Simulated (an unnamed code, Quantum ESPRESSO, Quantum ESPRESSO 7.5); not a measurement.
# C2 chain between two Si chains: ballistic transmission

Wanted: the transmission near the Fermi level and the conductance of this junction: C2 chain between two Si chains.

Method: plane-wave DFT, PBEsol, GBRV ultrasoft pseudopotentials (cross-check by the unnamed code with PAW datasets), in Quantum ESPRESSO 7.5.

## 1. The structure

The cell holds 12 atoms: 10 Si and 2 C. Its edges and angles: a = 7.500 Å, b = 7.500 Å, c = 24.393 Å, α = 90.0°, β = 90.0°, γ = 90.0°. Regions: left lead, 5 atoms (5 Si); channel, 2 atoms (2 C); right lead, 5 atoms (5 Si). Vacuum lies along a and b. The structure is stacked along c, and the current runs across the ab planes.

## 2. Self-consistent run

One periodic cell holds a stretch of lead, the junction and more lead; the atoms stay as built.

scf.in reads:

```
&control
  prefix = 'scf'
  outdir = './out'
  pseudo_dir = './pseudo'
  calculation = 'scf'
  tprnfor = .true.
/
&system
  ibrav = 0
  nat = 12
  ntyp = 2
  ecutwfc = 34
  ecutrho = 170
  occupations = 'smearing'
  smearing = 'mv'
  degauss = 0.01
/
&electrons
  conv_thr = 1e-07
  mixing_beta = 0.25
  electron_maxstep = 120
  mixing_mode = 'local-TF'
/
ATOMIC_SPECIES
  Si  28.0850  si_pbesol_v1.uspp.F.UPF
  C   12.0110  c_pbesol_v1.2.uspp.F.UPF
CELL_PARAMETERS angstrom
  7.50000000000000 0.00000000000000 0.00000000000000
  0.00000000000000 7.50000000000000 0.00000000000000
  0.00000000000000 0.00000000000000 24.39300000000000
ATOMIC_POSITIONS crystal
  Si  0.500000000000 0.500000000000 0.000000000000
  Si  0.500000000000 0.500000000000 0.090189808552
  Si  0.500000000000 0.500000000000 0.180379617103
  Si  0.500000000000 0.500000000000 0.270569425655
  Si  0.500000000000 0.500000000000 0.360759234207
  C   0.500000000000 0.500000000000 0.429692944697
  C   0.500000000000 0.500000000000 0.480117246751
  Si  0.500000000000 0.500000000000 0.549050957242
  Si  0.500000000000 0.500000000000 0.639240765793
  Si  0.500000000000 0.500000000000 0.729430574345
  Si  0.500000000000 0.500000000000 0.819620382897
  Si  0.500000000000 0.500000000000 0.909810191448
K_POINTS automatic
  1 1 3 0 0 0
```

The run is started by

```sh
OMP_NUM_THREADS=1 mpirun -n 2 pw.x -nk 1 -in scf.in > scf.out
```

Log:

```text
Program PWSCF v.7.5 starts
[citation notice left out]

     Parallel version (MPI & OpenMP), running on       2 processor cores
     Number of MPI processes:                 2
     Threads/MPI process:                     1

     MPI processes distributed on     1 nodes
[...]
Current dimensions of program PWSCF are:
     Max number of different atomic species (ntypx) = 10
     Max number of k-points (npk) =  40000
     Max angular momentum in pseudopotentials (lmaxx) =  4
     Message from routine setup:
     using ibrav=0 with symmetry is DISCOURAGED, use correct ibrav instead

     R & G space division:  proc/nbgrp/npool/nimage =       2
     Subspace diagonalization in iterative solution of the eigenvalue problem:
     a serial algorithm will be used

     Parallelization info
     --------------------
     sticks:   dense  smooth     PW     G-vecs:    dense   smooth      PW
     Min        1354    1088    276               173294   124056   15862
     Max        1355    1089    277               173309   124067   15873
     Sum        2709    2177    553               346603   248123   31735

     Using Slab Decomposition

     bravais-lattice index     =            0
     lattice parameter (alat)  =      14.1729  a.u.
     unit-cell volume          =    9259.4319 (a.u.)^3
     number of atoms/cell      =           12
     number of atomic types    =            2
     number of electrons       =        48.00
     number of Kohn-Sham states=           29
     kinetic-energy cutoff     =      34.0000  Ry
     charge density cutoff     =     170.0000  Ry
     scf convergence threshold =      1.0E-07
     mixing beta               =       0.2500
     number of iterations used =            8  local-TF  mixing
     Exchange-correlation= SLA  PW   PSX  PSC
                           (   1   4  10   8   0   0   0)

     celldm(1)=  14.172946  celldm(2)=   0.000000  celldm(3)=   0.000000
     celldm(4)=   0.000000  celldm(5)=   0.000000  celldm(6)=   0.000000

     crystal axes: (cart. coord. in units of alat)
               a(1) = (   1.000000   0.000000   0.000000 )
               a(2) = (   0.000000   1.000000   0.000000 )
               a(3) = (   0.000000   0.000000   3.252400 )

     reciprocal axes: (cart. coord. in units 2 pi/alat)
               b(1) = (  1.000000  0.000000  0.000000 )
               b(2) = (  0.000000  1.000000  0.000000 )
               b(3) = (  0.000000  0.000000  0.307465 )

     PseudoPot. # 1 for Si read from file:
     ./pseudo/si_pbesol_v1.uspp.F.UPF
     Pseudo is Ultrasoft + core correction, Zval =  4.0
     Generated by new atomic code, or converted to UPF format
     Using radial grid of  899 points,  6 beta functions with:
                l(1) =   0
                l(2) =   0
                l(3) =   1
                l(4) =   1
                l(5) =   2
                l(6) =   2
     Q(r) pseudized with  8 coefficients,  rinner =    0.900   0.900   0.900
                                                       0.900   0.900

     PseudoPot. # 2 for C  read from file:
     ./pseudo/c_pbesol_v1.2.uspp.F.UPF
     Pseudo is Ultrasoft + core correction, Zval =  4.0
     Generated by new atomic code, or converted to UPF format
     Using radial grid of  721 points,  4 beta functions with:
                l(1) =   0
                l(2) =   0
                l(3) =   1
                l(4) =   1
     Q(r) pseudized with  8 coefficients,  rinner =    1.100   1.100   1.100

     atomic species   valence    mass     pseudopotential
     Si                4.00    28.08500     Si( 1.00)
     C                 4.00    12.01100     C ( 1.00)

      8 Sym. Ops. (no inversion) found

   Cartesian axes

     site n.     atom                  positions (alat units)
         1        Si     tau(   1) = (   0.5000000   0.5000000   0.0000000  )
         2        Si     tau(   2) = (   0.5000000   0.5000000   0.2933333  )
         3        Si     tau(   3) = (   0.5000000   0.5000000   0.5866667  )
         4        Si     tau(   4) = (   0.5000000   0.5000000   0.8800000  )
         5        Si     tau(   5) = (   0.5000000   0.5000000   1.1733333  )
         6        C      tau(   6) = (   0.5000000   0.5000000   1.3975333  )
         7        C      tau(   7) = (   0.5000000   0.5000000   1.5615333  )
         8        Si     tau(   8) = (   0.5000000   0.5000000   1.7857333  )
         9        Si     tau(   9) = (   0.5000000   0.5000000   2.0790667  )
        10        Si     tau(  10) = (   0.5000000   0.5000000   2.3724000  )
        11        Si     tau(  11) = (   0.5000000   0.5000000   2.6657333  )
        12        Si     tau(  12) = (   0.5000000   0.5000000   2.9590667  )

     number of k points=     2  Marzari-Vanderbilt smearing, width (Ry)=  0.0100
                       cart. coord. in units 2pi/alat
        k(    1) = (   0.0000000   0.0000000   0.0000000), wk =   0.6666667
        k(    2) = (   0.0000000   0.0000000   0.1024884), wk =   1.3333333

     Dense  grid:   346603 G-vectors     FFT dimensions: (  60,  60, 192)

     Smooth grid:   248123 G-vectors     FFT dimensions: (  54,  54, 180)

     Estimated max dynamical RAM per process >     736.95 MB

     Estimated total dynamical RAM >       1.44 GB

     Initial potential from superposition of free atoms

     starting charge      47.9934, renormalised to      48.0000

     negative rho (up, down):  1.953E-05 0.000E+00
     Starting wfcs are   48 randomized atomic wfcs

     total cpu time spent up to now is        2.1 secs

     per-process dynamical memory:   162.8 Mb

     Self-consistent Calculation

     iteration #  1     ecut=    34.00 Ry     beta= 0.25
     Davidson diagonalization with overlap
     ethr =  1.00E-02,  avg # of iterations =  2.0

     negative rho (up, down):  1.678E-07 0.000E+00

     total cpu time spent up to now is        6.5 secs

     total energy              =    -116.86001653 Ry
     estimated scf accuracy    <       2.21083917 Ry

     iteration #  2     ecut=    34.00 Ry     beta= 0.25
[...]
total energy              =    -116.51731495 Ry
     estimated scf accuracy    <       1.15111358 Ry

     iteration #  3     ecut=    34.00 Ry     beta= 0.25
[...]
total energy              =    -116.66468503 Ry
     estimated scf accuracy    <       0.07856516 Ry

     iteration #  4     ecut=    34.00 Ry     beta= 0.25
[...]
total energy              =    -116.66760744 Ry
     estimated scf accuracy    <       0.03379434 Ry

     iteration #  5     ecut=    34.00 Ry     beta= 0.25
[...]
total energy              =    -116.66131513 Ry
     estimated scf accuracy    <       0.02017153 Ry

     iteration #  6     ecut=    34.00 Ry     beta= 0.25
[...]
total energy              =    -116.66338983 Ry
     estimated scf accuracy    <       0.00565785 Ry

     iteration #  7     ecut=    34.00 Ry     beta= 0.25
[...]
negative rho (up, down):  6.015E-06 0.000E+00

[...]
total energy              =    -116.66383496 Ry
     estimated scf accuracy    <       0.00208543 Ry

     iteration #  8     ecut=    34.00 Ry     beta= 0.25
[...]
negative rho (up, down):  4.212E-05 0.000E+00

[...]
total energy              =    -116.66379960 Ry
     estimated scf accuracy    <       0.00102670 Ry

     iteration #  9     ecut=    34.00 Ry     beta= 0.25
[...]
negative rho (up, down):  1.018E-05 0.000E+00

[...]
total energy              =    -116.66401583 Ry
     estimated scf accuracy    <       0.00010321 Ry

     iteration # 10     ecut=    34.00 Ry     beta= 0.25
[...]
negative rho (up, down):  4.144E-05 0.000E+00

[...]
total energy              =    -116.66407434 Ry
     estimated scf accuracy    <       0.00009400 Ry

     iteration # 11     ecut=    34.00 Ry     beta= 0.25
[...]
negative rho (up, down):  9.344E-05 0.000E+00

[...]
total energy              =    -116.66409236 Ry
     estimated scf accuracy    <       0.00002441 Ry

     iteration # 12     ecut=    34.00 Ry     beta= 0.25
[...]
negative rho (up, down):  7.345E-05 0.000E+00

[...]
total energy              =    -116.66409931 Ry
     estimated scf accuracy    <       0.00001647 Ry

     iteration # 13     ecut=    34.00 Ry     beta= 0.25
[...]
negative rho (up, down):  2.809E-04 0.000E+00

[...]
total energy              =    -116.66410231 Ry
     estimated scf accuracy    <       0.00000982 Ry

     iteration # 14     ecut=    34.00 Ry     beta= 0.25
[...]
negative rho (up, down):  2.887E-04 0.000E+00

[...]
total energy              =    -116.66410404 Ry
     estimated scf accuracy    <       0.00000121 Ry

     iteration # 15     ecut=    34.00 Ry     beta= 0.25
[...]
negative rho (up, down):  1.468E-04 0.000E+00

[...]
total energy              =    -116.66410502 Ry
     estimated scf accuracy    <       0.00000107 Ry

     iteration # 16     ecut=    34.00 Ry     beta= 0.25
[...]
negative rho (up, down):  1.531E-04 0.000E+00

[...]
total energy              =    -116.66410483 Ry
     estimated scf accuracy    <       0.00000237 Ry

     iteration # 17     ecut=    34.00 Ry     beta= 0.25
[...]
negative rho (up, down):  1.486E-04 0.000E+00

[...]
total energy              =    -116.66410509 Ry
     estimated scf accuracy    <       0.00000057 Ry

     iteration # 18     ecut=    34.00 Ry     beta= 0.25
[...]
negative rho (up, down):  1.224E-04 0.000E+00

[...]
End of self-consistent calculation

          k = 0.0000 0.0000 0.0000 ( 31021 PWs)   bands (ev):

   -17.8911 -13.6628 -12.7233 -12.3946 -12.3921 -11.6259 -11.3927 -10.3995
    -9.9125  -8.7986  -8.0904  -7.1268  -7.0938  -7.0938  -4.5954  -4.5954
    -4.5696  -4.5696  -4.0724  -4.0724  -4.0034  -3.9635  -3.9635  -3.0162
    -2.9831  -2.9831  -2.9137  -2.9137  -1.9448

          k = 0.0000 0.0000 0.1025 ( 30994 PWs)   bands (ev):

   -17.8911 -13.6629 -12.6850 -12.5723 -12.1593 -11.8597 -11.1498 -10.6209
    -9.7063  -8.9653  -7.9656  -7.1793  -7.0938  -7.0938  -4.6439  -4.6439
    -4.4680  -4.4680  -4.2563  -4.2563  -3.9414  -3.7172  -3.7172  -3.3560
    -3.3560  -3.1386  -2.4855  -2.4855  -1.9702

     the Fermi energy is    -3.2931 ev

!    total energy              =    -116.66410524 Ry
     estimated scf accuracy    <       0.00000008 Ry
     smearing contrib. (-TS)   =      -0.00271337 Ry
     internal energy E=F+TS    =    -116.66139188 Ry

     The total energy is F=E-TS. E is the sum of the following terms:
     one-electron contribution =    -138.13863269 Ry
     hartree contribution      =      74.80462207 Ry
     xc contribution           =     -47.74331940 Ry
     ewald contribution        =      -5.58406186 Ry

     convergence has been achieved in  18 iterations

     negative rho (up, down):  1.224E-04 0.000E+00

     Forces acting on atoms (cartesian axes, Ry/au):

     atom    1 type  1   force =     0.00000000    0.00000000    0.00351904
     atom    2 type  1   force =     0.00000000    0.00000000    0.00893550
     atom    3 type  1   force =     0.00000000    0.00000000    0.01236929
     atom    4 type  1   force =     0.00000000    0.00000000    0.03186106
     atom    5 type  1   force =     0.00000000    0.00000000   -0.08749352
     atom    6 type  2   force =     0.00000000    0.00000000   -0.09598095
     atom    7 type  2   force =     0.00000000    0.00000000    0.09591348
     atom    8 type  1   force =     0.00000000    0.00000000    0.08751211
     atom    9 type  1   force =     0.00000000    0.00000000   -0.03186435
     atom   10 type  1   force =     0.00000000    0.00000000   -0.01235198
     atom   11 type  1   force =     0.00000000    0.00000000   -0.00890645
     atom   12 type  1   force =     0.00000000    0.00000000   -0.00351324

     Total force =     0.190382     Total SCF correction =     0.000233

[...]
=------------------------------------------------------------------------------=
   JOB DONE.
=------------------------------------------------------------------------------=
```

Run time: 73 s. Hardware: 2 MPI ranks of Arm Neoverse V2, shared host; peak memory 1.5 GiB.

This step gave:

- free energy: -1587.2960 eV
- Fermi energy: -3.293 eV

The program's own clock; routines nest. Time by routine:

| routine | wall time (s) | calls |
| --- | --- | --- |
| PWSCF | 72.32 | 1 |
| electrons | 68.66 | 1 |
| c_bands | 27.62 | 18 |
| cegterg | 25.9 | 36 |
| h_psi | 20.58 | 126 |
| fftw | 16.79 | 6172 |
| sum_band | 16.47 | 18 |
| vloc_psi | 14.91 | 126 |
| newd | 11.81 | 19 |
| mix_rho | 11.33 | 18 |
| ffts | 7.08 | 1864 |
| calbec | 4.15 | 170 |
| add_vuspsi | 2.83 | 126 |
| s_psi | 2.82 | 126 |

The run needed 18 iterations to bring the estimated error under 1e-07 Ry; the largest force on any atom, held or free, is 2.47 eV/Å.

(Part 1 of 5 ends here.)

[Logs are printed without paths, hosts, clocks, repeated set-up lines and the standing remarks that a program may print on its own settings, such as how far it seeks lower states.]

[Hosts, paths, dates, database ids (printed as entryN), source tags and the programs' standing remarks are cut or masked in the printed files.]

[Maps of the electrostatic potential energy from the unnamed code leave out the sawtooth potential of an applied field or a dipole correction, so their vacuum need not be flat; planar profiles and work functions include it.]
